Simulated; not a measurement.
AlBP2 as one 4-atom ordering (R3m) on the zincblende lattice at its r2SCAN geometry, run in a plane-wave code at 2 levels of theory. All values are calculated for a non-magnetic cell, which may be hypothetical.

The r2SCAN input:
```yaml
crystal:
  lattice:
    - [1.7646833381, 1.0188404003, 5.9504097607]
    - [-1.7646833381, 1.0188404003, 5.9504097607]
    - [0.0, -2.0376808006, 5.9504097607]
  atoms:
    - { symbol: B, position: [0.997940537, -0.002059463, -0.002059463] }
    - { symbol: Al, position: [0.4987257347, 0.4987257347, 0.4987257347] }
    - { symbol: P, position: [0.3659442031, 0.3659442031, 0.3659442031] }
    - { symbol: P, position: [0.8873895251, 0.8873895251, 0.8873895251] }
kpoints:
  mp_grid: { grid: [8, 8, 8] }
  band_path:
    path:
      - [0.0, 0.0, 0.0]
      - [-0.5, -0.5, -0.5]
      - [-0.5, -0.1862112902, -0.8137887098]
      - [-0.1862112902, 0.1862112902, -0.5]
      - [0.0, 0.0, -0.5]
      - [0.0, 0.3431056451, -0.3431056451]
      - [-0.3431056451, 0.0, -0.6568943549]
      - [-0.5, 0.0, -0.5]
      - [0.151042, -0.432292, -0.432292]
    npoints: 1
hamiltonian:
  xc: r2scan
scf:
  occupations: { method: fixed }
  n_extra_bands: 5
output:
  forces: true
  stress: true
  eigenvalues: true
```

Main results, then, where recorded, the levels near the gap in eV from the Fermi energy (columns number the bands from 0), one row a point of the path (Γ, T, H₂, H₀, L, S₀, S₂, F, (0.151, -0.432, -0.432)):
```
Crystal: 4 atoms, lattice volume = 64.191 Å³
Symmetry: 6 space group operations
Space group: R3m (ITA 160)
```
```
Basis set: ecut = 500 eV, 1647 PW (Γ), FFT grids on a1−a3, a2−a3, a3
k-points: 65 of 512 (time reversal used)
SCF 1 converged in 7 iterations: F = -2216.483778 eV  dr2 = 1.79e-8
Free energy (F): -2216.483778 eV
Fermi energy:    7.163162 eV
--- Forces (eV/Å), atoms counted from 1 ---
  atom   1  B       0.00000      0.00000      0.00104
  atom   2  Al      0.00000      0.00000    -0.00021
  atom   3  P       0.00000      0.00000    -0.00083
  atom   4  P       0.00000      0.00000      0.00004
--- Stress (GPa, compression-positive) ---
       -0.006717       0.000000       0.000000
        0.000000      -0.006717       0.000000
        0.000000       0.000000       0.003244
  P = ⅓ Tr σ = -0.0034 GPa (-0.034 kbar)
```
```tsv
band_5	band_6	band_7	band_8	band_9	band_10
-0.873	0.000	0.000	1.802	2.808	3.119
-2.080	-0.276	-0.276	1.925	3.607	3.607
-4.558	-3.619	-2.749	2.192	2.647	5.577
-4.558	-3.619	-2.749	2.192	2.647	5.577
-4.037	-3.733	-1.819	1.712	2.879	4.329
-4.452	-3.788	-2.755	1.996	3.635	4.385
-4.452	-3.788	-2.755	1.996	3.635	4.385
-3.916	-2.008	-1.316	1.035	1.163	3.093
-3.818	-2.399	-1.299	0.856	1.671	3.513
```

The r2SCAN gap is indirect, 0.86 eV (Γ to k = (0.151, -0.432, -0.432)), below the direct gap of 1.80 eV at Γ.

**Question.** In the first input these blocks are replaced (the band path and keys that only write files left aside):
```yaml
kpoints:
  mp_grid: { grid: [6, 6, 6] }
hamiltonian:
  xc: hse06
```
What comes out?

**Answer.**
```
Basis set: ecut = 420 eV, 1249 PW (Γ), FFT grids on a1−a3, a2−a3, a3
k-points: 32 of 216 (time reversal used)
SCF 1 stopped early in 4 iterations: F = -2205.650647 eV  dr2 = 4.28e-5
Exchange kernel: α = 0.2500, screened, ω = 0.2079 Å⁻¹, Wigner–Seitz truncation, v(0) = 1046.1339 eV·Å³, q-mesh 6×6×6
SCF 2 stopped early in 7 iterations: F = -2207.266954 eV  dr2 = 5.13e-7
hybrid outer 1: dexx = +5.778e-3 eV, tail = 3.56e-6 eV
SCF 3 converged in 3 iterations: F = -2207.266973 eV  dr2 = 4.09e-9
hybrid outer 2: dexx = +9.305e-8 eV, tail = 8.88e-9 eV, Δε = 9.10e-4 eV, ΔF = 1.17e-3 eV/Å
Free energy (F): -2207.266973 eV
Fermi energy:    6.851238 eV
--- Forces (eV/Å), atoms counted from 1 ---
  atom   1  B       0.00000      0.00000      0.05223
  atom   2  Al      0.00000      0.00000      0.00331
  atom   3  P       0.00000      0.00000    -0.12228
  atom   4  P       0.00000      0.00000      0.06672
--- Stress (GPa, compression-positive) ---
       -0.818776       0.000000       0.000000
        0.000000      -0.818776       0.000000
        0.000000       0.000000      -0.669676
  P = ⅓ Tr σ = -0.7691 GPa (-7.691 kbar)
```
```tsv
band_5	band_6	band_7	band_8	band_9	band_10
-0.905	0.000	0.000	2.346	3.389	3.762
-2.151	-0.277	-0.277	2.497	4.109	4.264
-4.808	-3.764	-2.865	2.668	3.080	6.094
-4.808	-3.764	-2.865	2.668	3.080	6.094
-4.240	-3.875	-1.910	2.234	3.297	4.798
-4.700	-3.932	-2.872	2.448	4.102	4.913
-4.700	-3.932	-2.872	2.448	4.102	4.913
-4.079	-2.081	-1.381	1.420	1.671	3.474
-3.974	-2.493	-1.361	1.286	2.143	3.910
```
HSE06 gives an indirect gap of 1.29 eV, from Γ to k = (0.151, -0.432, -0.432); the least direct gap is 2.35 eV at Γ. With the atoms held, the mean pressure is -0.8 GPa (compression positive). The stress of a hybrid is loosely converged here.

The hybrids run on coarser meshes, which limits their stresses and small splittings of levels.

Totals of different functionals can't be compared.

Time and hardware: 5 timed runs behind this (inputs of 4 atoms) took 7.2 s to 2.9 min of wall time each (median 26 s), on 2 threads of Arm Neoverse V1. For example: r2SCAN single point, 11 s; r2SCAN relaxation, 47 s; HSE06 single point, 2.9 min. Launch command: `dft run input.yaml --threads 2 --pin off --max-ram 2211MiB --backend cpu --events-out ev --progress --plain --runs-dir out`. The times give a sense of scale, and aren't a controlled comparison. The hosts were shared, and the program was a development build.
